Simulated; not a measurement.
Input

```yaml
crystal:
  lattice:
    - [4.0220475134, 0.0, 0.0]
    - [0.0, 4.0220475134, 0.0]
    - [0.0, 0.0, 4.0220475134]
  atoms:
    - { symbol: Sr, position: [0.0, 0.0, 0.0] }
hamiltonian:
  xc: pbe
  pseudopotentials:
    kind: paw
    paw:
      Sr: "pseudopotentials/Sr.paw"
basis:
  ecutwfc: 420
  fft_grid_basis: typed
kpoints:
  mp_grid: { grid: [9, 9, 9], shift: [0, 0, 0] }
magnetization:
  spin_polarized: false
scf:
  occupations: { method: fermi_dirac, width: 0.1 }
  lower_state_search: "off"
output:
  stress: true
```

Terminal output

```
Engine: dft, x86_64-unknown-linux-gnu
Pseudopotentials: kind: paw
Pseudopotential: Sr, paw, valence charge 10, recommended cutoff 420 eV (normal) 
Functional definition: PBE
  parameter kappa = 0.804
  parameter beta = 0.06672455060314922
  exchange = pbe_x(kappa = kappa, mu = beta*pi^2/3)
  correlation = pbe_c(beta = beta)
Crystal: 1 atoms, lattice volume = 65.064 Å³
Basis set: ecut = 420 eV, 1309 PW (Γ)
Bands: 9, of which v1, the nominal top of the filled ones, is band 5 counted from 1 (4 counted from 0)
Symmetry: 48 space group operations
Space group: Pm-3m (ITA 221), of the structure as read, at distance tolerance 4.0e-5 Å
k-points: 35 of 729
Non-local potential: Sr, projectors of the file, l = 0: 3, l = 1: 2, l = 2: 2
PAW form: soft (Blöchl's): semilocal exchange-correlation on the pseudo side does not see the compensation charge
PAW one-centre angular grid: Sr, 110 points (default); XC on 64 Gauss nodes
Initial density: superposition of atomic densities (neutral atoms: chi_scale 0, normalization atom), corrected by the library's trained network
Initial wavefunctions: pseudopotential atomic-orbital guess
Functional: x = pbe(κ = 0.804, μ = 0.2195149727645171), c = pbe(β = 0.06672455060314922)
SCF iter   1: F=—  HF=-3543.833759 eV  |F-HF|=—  |Δ(HF+E_count)|=         —  Δρ=1.25e-3  dr2=1.67e-3  ethr=1.77e-3  ⟨swp⟩=7.5  Hψ=2800  notcnv=0
SCF iter   2: F=—  HF=-3543.834367 eV  |F-HF|=—  |Δ(HF+E_count)|=   6.07e-4  Δρ=8.85e-4  dr2=9.83e-4  ethr=1.67e-5  ⟨swp⟩=2.2  Hψ=711  notcnv=0
SCF iter   3: F=—  HF=-3543.834640 eV  |F-HF|=—  |Δ(HF+E_count)|=   2.74e-4  Δρ=3.34e-4  dr2=1.49e-4  ethr=9.83e-6  ⟨swp⟩=1.0  Hψ=315  notcnv=0
SCF iter   4: F=—  HF=-3543.834627 eV  |F-HF|=—  |Δ(HF+E_count)|=   1.33e-5  Δρ=1.37e-4  dr2=6.24e-6  ethr=1.49e-6  ⟨swp⟩=2.0  Hψ=376  notcnv=0
SCF iter   5: F=—  HF=-3543.834624 eV  |F-HF|=—  |Δ(HF+E_count)|=   3.18e-6  Δρ=1.02e-5  dr2=4.63e-8  ethr=6.24e-8  ⟨swp⟩=2.3  Hψ=416  notcnv=0
SCF iter   6: F=-3543.834624 eV  HF=-3543.834624 eV  |F-HF|=8.32e-11  |Δ(HF+E_count)|=   2.39e-8  Δρ=3.02e-6  dr2=3.84e-9  ethr=4.63e-10  ⟨swp⟩=3.0  Hψ=1319  notcnv=0
SCF 1 converged in 6 iterations: F = -3543.834624 eV  dr2 = 3.84e-9
SCF converged after 6 iterations
Free energy (F): -3543.834624 eV
Harris-Foulkes:  -3543.834624 eV  (|F-HF|=8.32e-11)
Internal energy: -3543.781755 eV  (E = F + TS)
E sigma→0 (E₀):  -3543.808189 eV
Entropy (-TS):   -0.052869 eV (-52.869 meV/atom)
Fermi energy:    3.869651 eV
--- Per-component energies (eV) ---
  E_band       = -151.168611
  E_kinetic    = 240.527344
  E_local      = -832.371919  (includes V_loc(G=0)·N_el)
  E_nonlocal   = 202.782708
  E_hartree    = 218.539135
  E_xc         = -170.655814
  E_vxc        = -158.486164  (∫ρ·V_xc dr)
  E_paw        = -2694.701726  (= ΣΔE_a)
  E_vpaw       = -40.697921  (= ΣTr[D̂ρ^β])
  E_aug_tail   = -0.000001  (compensation charges beyond the density's cutoff)
  E_ewald      = -507.901482
  E_smearing   = -0.052869  (= −TS)
  E_closure    = 0.000000  (closes the sum)
  Σ components = -3543.834624   (vs F -3543.834624, Δ=0.00e0)
--- Stress (GPa, compression-positive) ---
       -0.673922       0.000000       0.000000
        0.000000      -0.673922       0.000000
        0.000000       0.000000      -0.673922
  P = ⅓ Tr σ = -0.6739 GPa (-6.739 kbar)
```

Launched by

```sh
dft run input.yaml --threads 1 --pin off --max-ram 3584MiB --backend cpu --events-out ev --progress --plain --runs-dir out
```

On 1 thread of Intel(R) Xeon(R) Platinum 8259CL CPU @ 2.50GHz (Skylake/Cascade Lake) (shared host) this took about 2 s of wall time and 2 s of CPU time.
